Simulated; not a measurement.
input.yaml

```yaml
crystal:
  lattice:
    - [0.0, 2.4562188169, 2.4562188169]
    - [2.4562188169, 0.0, 2.4562188169]
    - [2.4562188169, 2.4562188169, 0.0]
  atoms:
    - { symbol: Cd, position: [0.0, 0.0, 0.0] }
hamiltonian:
  xc: blyp
  pseudopotentials:
    kind: paw
    paw:
      Cd: "pseudopotentials/Cd.paw"
basis:
  ecutwfc: 420
  fft_grid_basis: typed
kpoints:
  mp_grid: { grid: [13, 13, 13], shift: [0, 0, 0] }
magnetization:
  spin_polarized: false
scf:
  occupations: { method: fermi_dirac, width: 0.1 }
  lower_state_search: "off"
output:
  stress: true
  write_density: true
  write_potential: true
  elf: true
  volumetric_format: npy
```

Output

```
Engine: dft, aarch64-unknown-linux-gnu
Pseudopotentials: kind: paw
Pseudopotential: Cd, paw, valence charge 20, recommended cutoff 420 eV (normal) 
Functional definition: BLYP
  parameter beta = 0.0042
  parameter a = 0.04918
  parameter b = 0.132
  parameter c = 0.2533
  parameter d = 0.349
  exchange = b88_x(beta = beta)
  correlation = lyp_c(a = a, b = b, c = c, d = d)
Crystal: 1 atoms, lattice volume = 29.637 Å³
Basis set: ecut = 420 eV, 561 PW (Γ), exchange–correlation on 48×48×48 points (8 copies of the dense FFT grid, shifted against one another)
Bands: 14, of which v1, the nominal top of the filled ones, is band 10 counted from 1 (9 counted from 0)
Symmetry: 48 space group operations
Space group: Fm-3m (ITA 225), of the structure as read, at distance tolerance 3.1e-5 Å
k-points: 84 of 2197
Non-local potential: Cd, projectors of the file, l = 0: 3, l = 1: 2, l = 2: 2, l = 3: 1
PAW form: soft (Blöchl's): semilocal exchange-correlation on the pseudo side does not see the compensation charge
PAW frozen core: Cd, regenerated for the run's functional, and the local potential with it (the file was generated under x = pbe(κ = 0.804, μ = 0.2195149727645171), c = pbe(β = 0.06672455060314922))
PAW one-centre angular grid: Cd, 590 points (default); XC on 64 Gauss nodes
Initial density: superposition of atomic densities (neutral atoms: chi_scale 0, normalization atom), corrected by the library's trained network
Initial wavefunctions: pseudopotential atomic-orbital guess
Functional: x = b88, c = lyp
SCF iter   1: F=—  HF=-8270.033467 eV  |F-HF|=—  |Δ(HF+E_count)|=         —  Δρ=5.25e-3  dr2=5.19e-3  ethr=1.77e-3  ⟨swp⟩=5.6  Hψ=6095  notcnv=0
SCF iter   2: F=—  HF=-8270.034192 eV  |F-HF|=—  |Δ(HF+E_count)|=   7.25e-4  Δρ=3.09e-3  dr2=2.49e-3  ethr=2.59e-5  ⟨swp⟩=1.2  Hψ=1871  notcnv=0
SCF iter   3: F=—  HF=-8270.035393 eV  |F-HF|=—  |Δ(HF+E_count)|=   1.20e-3  Δρ=2.10e-3  dr2=9.15e-4  ethr=1.25e-5  ⟨swp⟩=2.0  Hψ=1680  notcnv=0
SCF iter   4: F=—  HF=-8270.035121 eV  |F-HF|=—  |Δ(HF+E_count)|=   2.72e-4  Δρ=1.93e-4  dr2=6.13e-6  ethr=4.57e-6  ⟨swp⟩=2.3  Hψ=1868  notcnv=0
SCF iter   5: F=—  HF=-8270.035123 eV  |F-HF|=—  |Δ(HF+E_count)|=   1.81e-6  Δρ=2.74e-5  dr2=1.21e-7  ethr=3.06e-8  ⟨swp⟩=2.0  Hψ=1886  notcnv=0
SCF iter   6: F=-8270.035123 eV  HF=-8270.035123 eV  |F-HF|=2.66e-9  |Δ(HF+E_count)|=   1.30e-7  Δρ=2.77e-6  dr2=1.21e-9  ethr=5.00e-10  ⟨swp⟩=8.9  Hψ=7074  notcnv=0
SCF 1 converged in 6 iterations: F = -8270.035123 eV  dr2 = 1.21e-9
SCF converged after 6 iterations
Free energy (F): -8270.035123 eV
Harris-Foulkes:  -8270.035123 eV  (|F-HF|=2.66e-9)
Internal energy: -8270.020738 eV  (E = F + TS)
E sigma→0 (E₀):  -8270.027931 eV
Entropy (-TS):   -0.014386 eV (-14.386 meV/atom)
Fermi energy:    9.834008 eV
--- Per-component energies (eV) ---
  E_band       = -478.174325
  E_kinetic    = 504.911790
  E_local      = -3424.956213  (includes V_loc(G=0)·N_el)
  E_nonlocal   = 29.131301
  E_hartree    = 1583.231314
  E_xc         = -174.426418
  E_vxc        = -217.914304  (∫ρ·V_xc dr)
  E_paw        = -4100.105935  (= ΣΔE_a)
  E_vpaw       = -535.807948  (= ΣTr[D̂ρ^β])
  E_aug_tail   = 0.000013  (compensation charges beyond the density's cutoff)
  E_ewald      = -2687.887088
  E_core_change = 0.080499  (= ΣΔE_core)
  E_smearing   = -0.014386  (= −TS)
  E_closure    = 0.000000  (closes the sum)
  Σ components = -8270.035123   (vs F -8270.035123, Δ=0.00e0)
--- Stress (GPa, compression-positive) ---
       -1.269254       0.000000      -0.000000
        0.000000      -1.269254      -0.000000
       -0.000000       0.000000      -1.269254
  P = ⅓ Tr σ = -1.2693 GPa (-12.693 kbar)
--- Band table (eV; the first three rows and the last of 84) ---
  k-point 0: bands = ["-92.6404", "-53.6746", "-53.6746", "-53.6746", "1.3421", "1.3421", "1.3421", "1.5679", "1.5679", "3.1363", "21.6454", "21.6454", "21.6454", "22.6584"]
  k-point 1: bands = ["-92.6404", "-53.6750", "-53.6747", "-53.6747", "1.3374", "1.3550", "1.3550", "1.5658", "1.5658", "3.2564", "20.2802", "21.4591", "21.4591", "22.5156"]
  k-point 2: bands = ["-92.6403", "-53.6763", "-53.6749", "-53.6749", "1.3188", "1.3826", "1.3826", "1.5685", "1.5685", "3.6244", "17.9098", "21.0399", "21.0399", "22.4723"]
  k-point 83: bands = ["-92.6399", "-53.6804", "-53.6798", "-53.6778", "1.2784", "1.3391", "1.4301", "1.6194", "1.8064", "10.1396", "11.8673", "12.2913", "13.7826", "24.1084"]
```

Cost: the BLYP equation of state behind this took 1.6 s (wall time) on 2 threads of Arm Neoverse V1. The host was shared with other jobs. The program was a development build.
